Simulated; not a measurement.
The elements of this relaxed trial crystal are hidden behind letters.

```
lattice vectors (Å)
   3.2900    0.0000    0.0000
   0.0000    3.2900    0.0000
   0.0000    0.0000   37.7939
fractional positions
X 0.5000 0.0000 0.5333
X 0.0000 0.5000 0.4667
X 0.5000 0.0000 0.4007
X 0.0000 0.5000 0.7315
X 0.5000 0.0000 0.6653
X 0.0000 0.5000 0.8660
X 0.5000 0.0000 0.7973
X 0.0000 0.5000 0.0673
X 0.5000 0.0000 0.9327
X 0.5000 0.0000 0.1340
X 0.0000 0.5000 0.2027
X 0.5000 0.0000 0.2685
X 0.0000 0.5000 0.3347
X 0.0000 0.5000 0.5993
Z 0.0000 0.5000 0.9830
Z 0.5000 0.0000 0.0170
```

The calculation used DFT PBE, scalar-relativistic, plane waves, PAW. The final run on the 16-atom cell used 420 eV, a Γ-centred 10×10×1 mesh, 0.10 eV smearing and no spin polarisation.

| Quantity | Value |
| --- | --- |
| Space group | P4/nmm (No. 129) |
| Conventional cell | a = 3.290 Å, c = 37.794 Å |
| Volume per atom | 25.57 Å³ |
| Density | 8.02 g/cm³ |
| Energy over the elements | +0.11 eV/atom |
| Gap on the 10×10×1 mesh of the 16-atom cell | 0 eV (a metal) |

Energies are uncorrected and count from the elements' standard states at the same level.

Q: X is a p-block element of period 5 and Z is a d-block element of period 6. Which elements are they?

A: X = In, Z = W, so the formula is In7W. Density times volume gives a mean mass of 8.02 × 25.57/1.6605 = 123.5 u per atom, and this set has 123.4 u. Among the elements that the hints allow, noble gases aside, only these give it. Around In on its first site lie 12 In at 3.29–3.43 Å; around In on its second site lie 12 In at 3.29–3.41 Å; W is surrounded by 4 W at 2.66 Å, 4 In at 3.00 Å, 1 In at 3.19 Å and 4 W at 3.29 Å; 5 more sites not described.

Spin–orbit coupling, which can matter for W, is left out. A later test with randomly moved atoms came back to the same energy, though modes that don't fit the test's cell weren't probed.

Of two of the runs behind this (PBE cell relaxation; inputs of 16 atoms), the shorter took 2.2 min of wall time and the longer 10 min, on one thread of Intel Xeon Platinum 8488C (Sapphire Rapids). Launch command: `dft run input.yaml --threads 1 --pin off --max-ram 2560MiB --backend cpu --events-out ev --progress --plain --runs-dir out`. The hosts were shared with other jobs. The program was a development build.
